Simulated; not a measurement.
The calculation used DFT PBE, scalar-relativistic, plane waves, PAW. All cells share a 420 eV cutoff and Γ-centred k meshes spaced at most about 0.3 Å⁻¹ (about 0.25 or finer for metals, 2π included). No spin polarisation.

All energies are static (0 K, no zero-point motion).

Two forms of Na2YC4 were relaxed alike.

1. Space group P4/mmm (No. 123), tetragonal, a = 7.002 Å, c = 4.456 Å. Around Na lie 2 C at 2.43 Å; Y is surrounded by 8 C at 2.47 Å; C has 2 C at 1.51 Å, 1 C at 2.13 Å, 1 Na at 2.43 Å and 2 Y at 2.47 Å.

2. Space group I4/mmm (No. 139), tetragonal, a = 3.307 Å, c = 21.990 Å. Na has 4 C at 2.72 Å, 4 Na at 3.31 Å, 8 C at 3.59 Å and 4 Y at 3.83 Å; Y is surrounded by 4 Y at 3.31 Å and 8 Na at 3.83 Å; around C lie 4 C at 1.65 Å, 4 C at 2.34 Å and 2 Na at 2.72 Å.

Question: Which is lower in energy, and by how much?

Answer: Cell 1 is lower, by 0.69 eV/atom. Cell 1 has space group P4/mmm (No. 123), 31.2 Å³/atom and no gap on its mesh; cell 2 has space group I4/mmm (No. 139), 17.2 Å³/atom and no gap. Counting C atoms around Na and Y (those within 1.25 times the shortest such distance or 1.15 times the sum of covalent radii, 1.27 where that leaves under three; the shortest distance is added where it exceeds 1.18 times the sum of covalent radii), cell 1 has Na 2, Y 8 and cell 2 has Na 4, Y 48 from 5.6 Å. Cell 1 holds C–C units of three or more atoms (shortest 1.51 Å); cell 2 holds C–C nets (shortest 1.65 Å). The lower one is the more open, so pressure narrows the difference. Even the lower one lies +0.77 eV/atom against the reference forms of the elements (uncorrected), so neither is stable at this level. Both come from invented guesses.

Cells relaxed within their symmetry can be saddle points.
